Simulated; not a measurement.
Theory: DFT PBE, scalar-relativistic, plane waves, PAW. Settings: cutoff 420 eV, Γ-centred meshes spaced at most about 0.3 Å⁻¹, and about 0.25 Å⁻¹ or finer for metals (2π included), Gaussian smearing. No spin polarisation.

Temperature and zero-point effects are left out.

Compare these two cells of Si₄IrPd, each relaxed at this level.

A.

```xyz
12
Lattice="-2.8794 2.8794 5.7391 2.8794 -2.8794 5.7391 2.8794 2.8794 -5.7391" Properties=species:S:1:pos:R:3 pbc="T T T"
Si    1.4397    1.4623    4.3043
Si    4.3191    1.4171   -1.4348
Si   -1.4397    1.4623    4.3043
Si    1.4397    1.4171   -1.4348
Si    1.4171    4.3191    1.4348
Si    1.4623   -1.4397    7.1739
Si    1.4623    1.4397    7.1739
Si    1.4171    1.4397    1.4348
Pd    2.8794    0.0000    2.8696
Pd    0.0000    0.0000    5.7391
Ir    0.0000    2.8794    2.8696
Ir    0.0000    0.0000    0.0000
```

B.

```xyz
6
Lattice="4.0841 0.0000 0.0000 0.0000 4.0841 0.0000 0.0000 0.0000 5.7032" Properties=species:S:1:pos:R:3 pbc="T T T"
Si    0.0000    2.0420    4.2991
Si    2.0420    0.0000    4.2991
Si    0.0000    2.0420    1.4041
Si    2.0420    0.0000    1.4041
Pd    2.0420    2.0420    2.8516
Ir    0.0000    0.0000    0.0000
```

**Question.** Which is lower in energy, and by how much?

**Answer.** They are level within the accuracy (under 1 meV/atom apart). A has space group I4_1/amd (No. 141), 15.9 Å³/atom and no gap on its mesh; B has space group P4/mmm (No. 123), 15.9 Å³/atom and no gap. In A, Si is surrounded by 2 Ir at 2.48 Å, 2 Pd at 2.50 Å and 6 Si at 2.83–2.92 Å; Pd has 8 Si at 2.50 Å; Ir has 8 Si at 2.48 Å. In B, around Si lie 2 Ir at 2.48 Å, 2 Pd at 2.50 Å and 6 Si at 2.81–2.89 Å; Pd has 8 Si at 2.50 Å; around Ir lie 8 Si at 2.48 Å. Both come from invented guesses.

For metals, differences of a few meV/atom aren't resolved. These runs have no spin–orbit coupling, which can matter for Ir. Cells relaxed within their symmetry can be saddle points.
